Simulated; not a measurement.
A run of the program is set up as follows.

Contents of input.yaml:

```yaml
crystal:
  lattice:
    - [4.49025951, 0.0, 0.0]
    - [-2.24512975, 3.8886788, 0.0]
    - [0.0, 0.0, 2.7588116]
  atoms:
    - { symbol: Mg, position: [0.0, 0.0, 0.0] }
    - { symbol: Se, position: [0.66666667, 0.33333333, 0.5] }
hamiltonian:
  xc: pbesol
  pseudopotentials: { kind: paw }
kpoints:
  mp_grid: { grid: [7, 7, 10] }
  band_path:
    path:
      - [[0.0, 0.0, 0.0], [0.5, 0.0, 0.0], [0.3333333333, 0.3333333333, 0.0], [0.0, 0.0, 0.0], [0.0, 0.0, 0.5], [0.5, 0.0, 0.5], [0.3333333333, 0.3333333333, 0.5], [0.0, 0.0, 0.5]]
      - [[0.5, 0.0, 0.5], [0.5, 0.0, 0.0]]
      - [[0.3333333333, 0.3333333333, 0.0], [0.3333333333, 0.3333333333, 0.5]]
    npoints: 14
scf:
  occupations: { method: fermi_dirac, width: 0.05 }
  n_extra_bands: 6
output:
  forces: true
  stress: true
  eigenvalues: true
  fatbands: false
  write_density: true
  write_potential: true
  elf: true
  volumetric_format: npy
```

Potentials or basis: built-in PAW.

The run is started by

```console
$ dft run input.yaml --threads 2 --pin off --max-ram 5632MiB --backend cpu --events-out ev --progress --plain --runs-dir out
```

What does it give for the band gap on the k mesh?

None (metal or under the smearing width).

Estimate the pressure.

1.1 GPa.

Levels at the corners of the path, in eV from the Fermi level:
| point | band 9 | band 10 | band 11 | band 12 | band 13 | band 14 | band 15 | band 16 | band 17 | band 18 |
| --- | --- | --- | --- | --- | --- | --- | --- | --- | --- | --- |
| Γ | -43.76 | -15.35 | -4.32 | -4.32 | -2.60 | 2.19 | 2.19 | 2.25 | 4.89 | 8.59 |
| M | -43.76 | -15.08 | -6.88 | -4.84 | -0.86 | 2.37 | 3.96 | 6.21 | 7.08 | 7.89 |
| K | -43.76 | -15.05 | -6.67 | -5.75 | 1.37 | 2.39 | 3.04 | 3.50 | 8.63 | 9.43 |
| Γ | -43.76 | -15.35 | -4.32 | -4.32 | -2.60 | 2.19 | 2.19 | 2.25 | 4.89 | 8.59 |
| A | -43.80 | -12.68 | -7.18 | -1.94 | -1.94 | 1.07 | 3.41 | 4.56 | 4.56 | 6.09 |
| L | -43.80 | -12.49 | -6.80 | -3.84 | -2.34 | 0.45 | 2.63 | 3.45 | 4.99 | 7.39 |
| H | -43.80 | -12.46 | -6.75 | -3.67 | -2.96 | 0.81 | 1.69 | 3.81 | 7.45 | 7.64 |
| A | -43.80 | -12.68 | -7.18 | -1.94 | -1.94 | 1.07 | 3.41 | 4.56 | 4.56 | 6.09 |
| L | -43.80 | -12.49 | -6.80 | -3.84 | -2.34 | 0.45 | 2.63 | 3.45 | 4.99 | 7.39 |
| M | -43.76 | -15.08 | -6.88 | -4.84 | -0.86 | 2.37 | 3.96 | 6.21 | 7.08 | 7.89 |
| K | -43.76 | -15.05 | -6.67 | -5.75 | 1.37 | 2.39 | 3.04 | 3.50 | 8.63 | 9.43 |
| H | -43.80 | -12.46 | -6.75 | -3.67 | -2.96 | 0.81 | 1.69 | 3.81 | 7.45 | 7.64 |

Caveat: the PAW data sets come from PBE, with cores solved anew for the run's functional, which leaves a small shift of forces and pressure.

Timing: the PBEsol band structure behind this (2 atoms in its input) needed 2.3 s (wall time) on 2 threads of Intel Xeon Platinum 8488C (Sapphire Rapids), with a peak memory of 0.42 GiB. The host was shared with other jobs. The program was a development build.
